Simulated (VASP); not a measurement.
# HfO₂, Bader charges: which settings are enough?

HfO₂, P4_2/nmc (no. 137), 6 atoms in the cell. PBE, Bader analysis of the density; PAW potentials Hf_pv, O (PBE set). VASP 6.6.1.

Wanted: Bader charges within 0.02 e; Bader volumes within 2 %.

Bader charges: positive where electrons are lost; found after the run by Yu and Trinkle's weights, with regions from AECCAR0 + AECCAR2 (from CHGCAR where LAECHG is off, as in the naive input) and electrons from CHGCAR.

POSCAR:
```
HfO2
1.0
    3.5580193300      0.0000000000      0.0000000000
    0.0000000000      3.5580193300      0.0000000000
    0.0000000000      0.0000000000      5.1718612100
Hf O
2 4
Direct
    0.0000000000      0.0000000000      0.0000000000
    0.5000000000      0.5000000000      0.5000000000
    0.0000000000      0.5000000000      0.1972078800
    0.5000000000      0.0000000000      0.3027921200
    0.5000000000      0.0000000000      0.8027921200
    0.0000000000      0.5000000000      0.6972078800
```

The series start from Fine FFT grid: 56 × 56 × 80; Cutoff ENCUT (eV): 500; k mesh: 6 × 6 × 4; PREC: Accurate. Each series keeps the choices made before it, and each single choice may use up half of a tolerance.

## Fine FFT grid

| Fine FFT grid | Bader charges, largest deviation (e) | Bader volumes, largest deviation against the largest value | SCF iterations | Time (s) |
|---|---|---|---|---|
| 30 × 30 × 48 | 0.024 | 1.2 % | 14 | 15 |
| 40 × 40 × 60 | 0.015 | 0.74 % | 14 | 15 |
| 56 × 56 × 80 | 0.008 | 0.41 % | 14 | 18 |
| 80 × 80 × 120 | 0.003 | 0.14 % | 14 | 25 |
| 112 × 112 × 162 (reference) | 0.000 | 0 % | 14 | 48 |

Chosen: 56 × 56 × 80, the loosest value from which every tighter one stays within half of the tolerance.

## Cutoff ENCUT (eV)

| Cutoff ENCUT (eV) | Bader charges, largest deviation (e) | Bader volumes, largest deviation against the largest value | SCF iterations | Time (s) |
|---|---|---|---|---|
| 300 | 0.034 | 0.3 % | 14 | 12 |
| 400 | 0.001 | 0.035 % | 14 | 14 |
| 500 | 0.003 | 0.088 % | 14 | 18 |
| 700 (reference) | 0.000 | 0 % | 14 | 25 |

Chosen: 400.

## k mesh

| k mesh | Bader charges, largest deviation (e) | Bader volumes, largest deviation against the largest value | SCF iterations |
|---|---|---|---|
| 3 × 3 × 2 | 0.003 | 0.044 % | 14 |
| 4 × 4 × 3 | 0.000 | 0 % | 14 |
| 6 × 6 × 4 | 0.000 | 0 % | 14 |
| 8 × 8 × 6 | 0.000 | 0 % | 14 |
| 11 × 11 × 8 (reference) | 0.000 | 0 % | 14 |

Chosen: 3 × 3 × 2.

## PREC

| PREC | Bader charges, largest deviation (e) | Bader volumes, largest deviation against the largest value | SCF iterations |
|---|---|---|---|
| Accurate | 0.000 | 0 % | 14 |
| Normal | 0.000 | 0.0088 % | 14 |

Chosen: Accurate.

## All choices together

| Input | Bader charges, largest deviation (e) | Bader volumes, largest deviation against the largest value |
|---|---|---|
| pseudo valence density as the reference, default grid (naive) | 0.156 | 6.1 % |
| chosen settings | 0.006 | 0.4 % |
| reference settings throughout | 0.000 | 0 % |

The tolerance is met.

Values of the reference run: Bader charges: 2.586, 2.586, -1.293, -1.293, -1.293, -1.293 e; Bader volumes: 9.879, 9.879, 11.43, 11.43, 11.43, 11.43 Å³.

## The input

INCAR:
```
SYSTEM = HfO2
ALGO = Normal ; EDIFF = 1E-6
ENCUT = 400 ; GGA = PE
ISMEAR = 0 ; KPAR = 4
LAECHG = .TRUE. ; LASPH = .TRUE.
LCHARG = .TRUE. ; LMAXMIX = 4
LORBIT = 11 ; LREAL = .FALSE.
LWAVE = .FALSE. ; NBANDS = 31
NELM = 120 ; NGXF = 56
NGYF = 56 ; NGZF = 80
PREC = Accurate ; SIGMA = 0.02
```

KPOINTS:
```
Automatic mesh
0
Gamma
  3 3 2
  0 0 0
```

Commands:
```
cat potpaw_PBE.64/Hf_pv/POTCAR potpaw_PBE.64/O/POTCAR > POTCAR
mpirun -np 4 vasp_std > vasp.out
# then, outside VASP: Bader regions from AECCAR0 + AECCAR2, electrons from CHGCAR
```

Limits: the charges usually drift with the spacing of the fine grid, so the finest grid run can still be off by some thousandths to hundredths of an electron.

The chosen input took VASP 6.6.1 7.5 s on 4 cores (Intel Xeon Platinum 8259CL @ 2.50GHz (Skylake/Cascade Lake)), a shared host.

## An input that fails: density file switched off

It ends without the result that was asked for.

Changes against the starting input:
```
- LCHARG = True
+ LCHARG = False
```
